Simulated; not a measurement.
An input:

```yaml
crystal:
  lattice:
    - [0.0, 2.4991071252, 2.4991071252]
    - [2.4991071252, 0.0, 2.4991071252]
    - [2.4991071252, 2.4991071252, 0.0]
  atoms:
    - { symbol: Co, position: [0.125, 0.125, 0.125], spin: -1.79 }
    - { symbol: Co, position: [0.875, 0.875, 0.875], spin: -1.79 }
hamiltonian:
  xc: rpbe
  pseudopotentials:
    kind: paw
    paw:
      Co: "pseudopotentials/Co.paw"
basis:
  ecutwfc: 420
  fft_grid_basis: typed
kpoints:
  mp_grid: { grid: [12, 12, 12], shift: [0, 0, 0] }
magnetization:
  spin_polarized: true
scf:
  occupations: { method: fermi_dirac, width: 0.05 }
  lower_state_search: "off"
output:
  stress: true
  write_density: true
  write_potential: true
  elf: true
  volumetric_format: npy
```

Terminal output

```
Engine: dft, x86_64-unknown-linux-gnu
Pseudopotentials: kind: paw
Pseudopotential: Co, paw, valence charge 17, recommended cutoff 420 eV (normal) 
Functional definition: RPBE
  parameter kappa = 0.804
  parameter beta = 0.06672455060314922
  exchange = rpbe_x(kappa = kappa, mu = beta*pi^2/3)
  correlation = pbe_c(beta = beta)
Crystal: 2 atoms, lattice volume = 31.217 Å³
Basis set: ecut = 420 eV, 609 PW (Γ)
Bands: 23, of which v1, the nominal top of the filled ones, is band 17 counted from 1 (16 counted from 0)
Symmetry: 48 space group operations
Space group: Fd-3m (ITA 227), of the structure as read, at distance tolerance 3.1e-5 Å
Magnetic group: BNS 227.128 (UNI 1630), of the structure as read, at distance tolerance 3.1e-5 Å
k-points: 72 of 1728
Non-local potential: Co, projectors of the file, l = 0: 3, l = 1: 2, l = 2: 3, l = 3: 1
PAW form: soft (Blöchl's): semilocal exchange-correlation on the pseudo side does not see the compensation charge
PAW frozen core: Co, regenerated for the run's functional, and the local potential with it (the file was generated under x = pbe(κ = 0.804, μ = 0.2195149727645171), c = pbe(β = 0.06672455060314922))
PAW one-centre angular grid: Co, 590 points (default); XC on 64 Gauss nodes
Initial density: superposition of atomic densities (chi_scale 0.1, normalization cell)
Starting moments: Σ|m| = 3.58 μB on 2 of 2 sites
Initial wavefunctions: pseudopotential atomic-orbital guess
Functional: x = rpbe, c = pbe(β = 0.06672455060314922)
SCF iter   1: F=—  HF=-10259.731312 eV  |F-HF|=—  |Δ(HF+E_count)|=         —  Δρ=5.64e-2 (↑3.44e-2 ↓5.64e-2)  dr2=1.96e0  dr2_m=1.29e-1  M=-3.242 μB ∫|m|=3.256 μB  β_m=1.00  ethr=3.10e-3  ⟨swp⟩=5.5  Hψ=12896  notcnv=0
spin=Collinear: Kerker preconditioning applied to the charge; magnetization (m = ρ↑ − ρ↓) channel mixes plain (no charge-response kernel on spin).
SCF iter   2: F=—  HF=-10259.573108 eV  |F-HF|=—  |Δ(HF+E_count)|=   1.58e-1  Δρ=1.98e-2 (↑1.76e-2 ↓1.98e-2)  dr2=4.08e-1  dr2_m=2.47e-2  M=-3.229 μB ∫|m|=3.360 μB  β_m=1.00  ethr=3.10e-3  ⟨swp⟩=2.6  Hψ=6503  notcnv=0  defer=50
SCF iter   3: F=—  HF=-10259.529769 eV  |F-HF|=—  |Δ(HF+E_count)|=   4.33e-2  Δρ=1.29e-2 (↑1.25e-2 ↓1.29e-2)  dr2=2.11e-1  dr2_m=5.61e-3  M=-3.261 μB ∫|m|=3.433 μB  β_m=1.00  ethr=1.20e-3  ⟨swp⟩=1.5  Hψ=3690  notcnv=0  defer=62
SCF iter   4: F=—  HF=-10259.474234 eV  |F-HF|=—  |Δ(HF+E_count)|=   5.55e-2  Δρ=8.05e-3 (↑8.05e-3 ↓3.85e-3)  dr2=1.10e-2  dr2_m=6.79e-3  M=-3.330 μB ∫|m|=3.512 μB  β_m=1.00  ethr=6.20e-4  ⟨swp⟩=2.4  Hψ=5249  notcnv=0  defer=62
SCF iter   5: F=—  HF=-10259.496922 eV  |F-HF|=—  |Δ(HF+E_count)|=   2.27e-2  Δρ=5.31e-3 (↑5.31e-3 ↓2.48e-3)  dr2=7.71e-3  dr2_m=1.81e-3  M=-3.364 μB ∫|m|=3.553 μB  β_m=1.00  ethr=3.23e-5  ⟨swp⟩=2.2  Hψ=6180  notcnv=0  defer=62
SCF iter   6: F=—  HF=-10259.518964 eV  |F-HF|=—  |Δ(HF+E_count)|=   2.20e-2  Δρ=1.79e-3 (↑1.79e-3 ↓1.70e-3)  dr2=2.73e-4  dr2_m=7.51e-4  M=-3.382 μB ∫|m|=3.579 μB  β_m=1.00  ethr=2.27e-5  ⟨swp⟩=2.0  Hψ=6476  notcnv=0  defer=62
SCF iter   7: F=—  HF=-10259.528149 eV  |F-HF|=—  |Δ(HF+E_count)|=   9.18e-3  Δρ=1.60e-3 (↑1.23e-3 ↓1.60e-3)  dr2=7.95e-5  dr2_m=5.05e-4  M=-3.397 μB ∫|m|=3.599 μB  β_m=0.30  ethr=8.02e-7  ⟨swp⟩=2.0  Hψ=5704  notcnv=0  defer=62
Mixer restart at iter 7: flushing history
spin-set hold released at iteration 7 (site moments contracting): the magnetisation degrees of freedom join the quasi-Newton model from the next iteration; the mixer history was flushed
SCF iter   8: F=—  HF=-10259.535475 eV  |F-HF|=—  |Δ(HF+E_count)|=   7.33e-3  Δρ=2.11e-3 (↑1.55e-3 ↓2.11e-3)  dr2=7.38e-5  dr2_m=9.06e-4  M=-3.407 μB ∫|m|=3.613 μB  β_m=0.58  ethr=2.34e-7  ⟨swp⟩=2.0  Hψ=5890  notcnv=0  defer=62
SCF iter   9: F=—  HF=-10259.544221 eV  |F-HF|=—  |Δ(HF+E_count)|=   8.75e-3  Δρ=1.39e-3 (↑1.06e-3 ↓1.39e-3)  dr2=3.25e-5  dr2_m=4.21e-4  M=-3.433 μB ∫|m|=3.654 μB  β_m=0.79  ethr=2.17e-7  ⟨swp⟩=3.4  Hψ=7780  notcnv=0  defer=62
SCF iter  10: F=—  HF=-10259.544312 eV  |F-HF|=—  |Δ(HF+E_count)|=   9.08e-5  Δρ=4.66e-4 (↑4.66e-4 ↓1.07e-4)  dr2=2.24e-5  dr2_m=2.32e-5  M=-3.436 μB ∫|m|=3.662 μB  β_m=0.89  ethr=9.57e-8  ⟨swp⟩=2.0  Hψ=5230  notcnv=0  defer=62
SCF iter  11: F=—  HF=-10259.544324 eV  |F-HF|=—  |Δ(HF+E_count)|=   1.22e-5  Δρ=1.98e-4 (↑1.12e-4 ↓1.98e-4)  dr2=1.18e-5  dr2_m=5.45e-7  M=-3.437 μB ∫|m|=3.664 μB  β_m=0.80  ethr=6.58e-8  ⟨swp⟩=2.0  Hψ=5720  notcnv=0  defer=62
SCF iter  12: F=—  HF=-10259.544323 eV  |F-HF|=—  |Δ(HF+E_count)|=   1.84e-6  Δρ=1.61e-4 (↑1.61e-4 ↓1.49e-4)  dr2=1.81e-5  dr2_m=2.33e-8  M=-3.437 μB ∫|m|=3.664 μB  β_m=0.67  ethr=3.46e-8  ⟨swp⟩=2.0  Hψ=5748  notcnv=0  defer=62
SCF iter  13: F=—  HF=-10259.544319 eV  |F-HF|=—  |Δ(HF+E_count)|=   3.27e-6  Δρ=4.49e-5 (↑4.49e-5 ↓4.12e-5)  dr2=1.58e-6  dr2_m=2.46e-9  M=-3.437 μB ∫|m|=3.664 μB  β_m=0.69  ethr=3.46e-8  ⟨swp⟩=2.3  Hψ=4265  notcnv=0  defer=62
SCF iter  14: F=—  HF=-10259.544319 eV  |F-HF|=—  |Δ(HF+E_count)|=   2.92e-7  Δρ=1.29e-5 (↑1.29e-5 ↓1.24e-5)  dr2=1.57e-7  dr2_m=2.67e-10  M=-3.437 μB ∫|m|=3.664 μB  β_m=0.85  ethr=4.65e-9  ⟨swp⟩=2.4  Hψ=4368  notcnv=0  defer=62
SCF iter  15: F=-10259.544319 eV  HF=-10259.544319 eV  |F-HF|=5.63e-9  |Δ(HF+E_count)|=   2.28e-8  Δρ=3.37e-6 (↑3.37e-6 ↓2.69e-6)  dr2=8.50e-9  dr2_m=4.43e-11  M=-3.437 μB ∫|m|=3.664 μB  ethr=2.94e-10  ⟨swp⟩=9.6  Hψ=18461  notcnv=0
SCF 1 converged in 15 iterations: F = -10259.544319 eV  dr2 = 8.50e-9
SCF converged after 15 iterations
Magnetization: -3.4367 μB (15.2817 up, 18.7183 down)
Absolute magnetization: 3.6662 μB (∫|ρ↑−ρ↓|, with the PAW one-centre terms)
Spin contamination: 0.0669 ħ² per cell (⟨S²⟩ above its minimum at these occupations)
Per-site moments (μB) at R_I (Å): [(-1.7319935779397229, 0.8927697310957826), (-1.7319935779397233, 0.8927697310957826)]
Free energy (F): -10259.544319 eV
Harris-Foulkes:  -10259.544319 eV  (|F-HF|=5.63e-9)
Internal energy: -10259.528770 eV  (E = F + TS)
E sigma→0 (E₀):  -10259.536545 eV
Entropy (-TS):   -0.015549 eV (-7.774 meV/atom)
Fermi energy:    11.757123 eV
--- Per-component energies (eV) ---
  E_band       = -717.558875
  E_kinetic    = 909.563703
  E_local      = -7327.844461  (includes V_loc(G=0)·N_el)
  E_nonlocal   = 917.000291
  E_hartree    = 3092.169198
  E_xc         = -315.645425
  E_vxc        = -406.326748  (∫ρ·V_xc dr)
  E_paw        = -3049.648434  (= ΣΔE_a)
  E_vpaw       = -994.300300  (= ΣTr[D̂ρ^β])
  E_aug_tail   = 0.000191  (compensation charges beyond the density's cutoff)
  E_ewald      = -4485.031194
  E_core_change = -0.092639  (= ΣΔE_core)
  E_smearing   = -0.015549  (= −TS)
  E_closure    = 0.000000  (closes the sum)
  Σ components = -10259.544319   (vs F -10259.544319, Δ=0.00e0)
--- Stress (GPa, compression-positive) ---
        9.150497      -0.000000       0.000000
        0.000000       9.150497       0.000000
       -0.000000       0.000000       9.150497
  P = ⅓ Tr σ = 9.1505 GPa (91.505 kbar)
--- Band table (eV; the first three rows and the last of 144) ---
  k-point 0 ↑: bands = ["-82.2454", "-82.0361", "-45.5868", "-45.5868", "-45.5868", "-45.2240", "-45.2240", "-45.2240", "5.1253", "9.9332", "9.9332", "9.9332", "9.9465", "9.9465", "11.7804", "11.7804", "11.7804", "13.3185", "13.3185", "24.7940", "24.7940", "24.7940", "25.1693"]
  k-point 1 ↑: bands = ["-82.2428", "-82.0387", "-45.5896", "-45.5896", "-45.5860", "-45.2254", "-45.2213", "-45.2213", "5.2583", "9.7927", "9.7927", "9.9398", "10.1202", "10.1202", "11.7059", "11.7758", "11.7758", "13.3136", "13.3136", "22.5504", "23.9635", "23.9635", "25.7902"]
  k-point 2 ↑: bands = ["-82.2351", "-82.0461", "-45.5968", "-45.5968", "-45.5838", "-45.2290", "-45.2141", "-45.2141", "5.6503", "9.7048", "9.7048", "9.9664", "10.2836", "10.2836", "11.4900", "11.7864", "11.7864", "13.2943", "13.2943", "20.1224", "23.1078", "23.1078", "25.2911"]
  k-point 71 ↓: bands = ["-84.2681", "-84.2681", "-47.7303", "-47.7303", "-47.4927", "-47.4927", "-47.2522", "-47.2522", "7.7640", "7.7640", "8.7953", "8.7953", "9.2643", "9.2643", "9.5932", "9.5932", "11.4436", "11.4436", "13.7074", "13.7074", "14.5849", "14.5849", "25.8950"]
```

The RPBE equation of state behind this (2 atoms in its input) took 8.8 s of wall time on 2 threads of Intel Xeon Platinum 8175M (Skylake/Cascade Lake). The host was shared, and the program was a development build.
